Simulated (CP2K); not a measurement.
An input for CP2K 2026.2 (CeN):

Contents of cen_scf.inp:

```
&GLOBAL
  PROJECT cen_scf
  RUN_TYPE ENERGY_FORCE
  PRINT_LEVEL LOW
&END GLOBAL
&FORCE_EVAL
  METHOD QS
  STRESS_TENSOR ANALYTICAL
  &DFT
    BASIS_SET_FILE_NAME BASIS_MOLOPT_UCL
    BASIS_SET_FILE_NAME BASIS_MOLOPT
    POTENTIAL_FILE_NAME GTH_POTENTIALS
    UKS T
    MULTIPLICITY 1
    PLUS_U_METHOD LOWDIN
    &MGRID
      CUTOFF 450
      REL_CUTOFF 60
      NGRIDS 4
    &END MGRID
    &QS
      METHOD GPW
      EPS_DEFAULT 1.0E-9
    &END QS
    &KPOINTS
      SCHEME MONKHORST-PACK 7 7 7
      GAMMA_CENTERED T
      SYMMETRY T
      SYMMETRY_BACKEND SPGLIB
    &END KPOINTS
    &SCF
      SCF_GUESS ATOMIC
      EPS_SCF 1.0E-6
      MAX_SCF 150
      ADDED_MOS 24 24
      CHOLESKY OFF
      EPS_EIGVAL 1.0E-7
      &DIAGONALIZATION ON
        ALGORITHM STANDARD
      &END DIAGONALIZATION
      &MIXING ON
        METHOD BROYDEN_MIXING
        ALPHA 0.2
        BETA 1.5
        NBUFFER 10
      &END MIXING
      &SMEAR ON
        METHOD GAUSSIAN
        SIGMA [eV] 0.1
      &END SMEAR
    &END SCF
    &XC
      &XC_FUNCTIONAL
        &GGA_X_PBE
        &END GGA_X_PBE
        &GGA_C_PBE
        &END GGA_C_PBE
      &END XC_FUNCTIONAL
    &END XC
    &PRINT
      &KPOINTS ON
      &END KPOINTS
      &MULLIKEN ON
      &END MULLIKEN
      &MO ON
        ENERGIES T
        OCCUPATION_NUMBERS T
        &EACH
          QS_SCF 0
        &END EACH
        ADD_LAST NUMERIC
      &END MO
      &E_DENSITY_CUBE ON
        STRIDE 1
      &END E_DENSITY_CUBE
      &V_HARTREE_CUBE ON
        STRIDE 1
      &END V_HARTREE_CUBE
      &ELF_CUBE ON
        STRIDE 1
      &END ELF_CUBE
      &PLUS_U ON
        &EACH
          QS_SCF 0
        &END EACH
        ADD_LAST NUMERIC
      &END PLUS_U
    &END PRINT
  &END DFT
  &SUBSYS
    &CELL
      A 7.0866313735 0.0000000000 0.0000000000
      B 1.7716578434 3.0686013984 0.0000000000
      C 1.7716578434 1.0228671328 2.8931051434
      PERIODIC XYZ
    &END CELL
    &COORD
      Ce1 3.5433156868 2.0457342656 1.4465525717
      Ce2 7.0866313735 2.0457342656 1.4465525717
      N   0.0000000000 0.0000000000 0.0000000000
      N   3.5433156868 0.0000000000 0.0000000000
    &END COORD
    &KIND Ce1
      ELEMENT Ce
      BASIS_SET SZV-MOLOPT-SR-GTH-q12
      POTENTIAL GTH-PBE-q12
      MAGNETIZATION 1.0
      &DFT_PLUS_U
        L 3
        U_MINUS_J [eV] 1.0
      &END DFT_PLUS_U
    &END KIND
    &KIND Ce2
      ELEMENT Ce
      BASIS_SET SZV-MOLOPT-SR-GTH-q12
      POTENTIAL GTH-PBE-q12
      MAGNETIZATION -1.0
      &DFT_PLUS_U
        L 3
        U_MINUS_J [eV] 1.0
      &END DFT_PLUS_U
    &END KIND
    &KIND N
      BASIS_SET SZV-MOLOPT-SR-GTH-q5
      POTENTIAL GTH-PBE-q5
    &END KIND
    &PRINT
      &ATOMIC_COORDINATES ON
      &END ATOMIC_COORDINATES
      &CELL ON
      &END CELL
    &END PRINT
  &END SUBSYS
  &PRINT
    &FORCES ON
    &END FORCES
    &STRESS_TENSOR ON
    &END STRESS_TENSOR
  &END PRINT
&END FORCE_EVAL
```

Potentials or basis: GTH_POTENTIALS Ce GTH-PBE-q12, N GTH-PBE-q5; SZV-MOLOPT-SR-GTH basis.

Run with:

```bash
$ OMP_NUM_THREADS=2 cp2k.psmp -i cen_scf.inp -o cen_scf.out
```

Q: Does this run start?

A: The run stopped without a result. It printed:

cen_scf.out:

```text

 CP2K| version string:                                       CP2K version 2026.2
 CP2K| Input file name                                               cen_scf.inp

 GLOBAL| Force Environment number                                              1
 GLOBAL| Basis set file name                                    BASIS_MOLOPT_UCL
 GLOBAL| Potential file name                                      GTH_POTENTIALS
 GLOBAL| MM Potential file name                                     MM_POTENTIAL
 GLOBAL| Coordinate file name                                      __STD_INPUT__
 GLOBAL| Method name                                                        CP2K
[... 164 lines left out ...]
 *******************************************************************************
 *   ___                                                                       *
 *  /   \                                                                      *
 * [ABORT]                                                                     *
 *  \___/                Lowdin option with k-points NYA in DFT+U              *
 *    |                                                                        *
 *  O/|                                                                        *
 * /| |                                                                        *
[... 2 lines left out ...]

 ===== Routine Calling Stack =====

           10 lowdin
            9 plus_u
            8 qs_ks_build_kohn_sham_matrix
            7 rebuild_ks_matrix
            6 qs_ks_update_qs_env
            5 scf_env_do_scf_inner_loop
            4 scf_env_do_scf
            3 qs_energies
            2 qs_forces
            1 CP2K
```

Cost: the PBE+U single point behind this (4 atoms in its input) lasted 3.9 s of wall time on 2 threads of Arm Neoverse V2. The host was shared, so the time is rough.
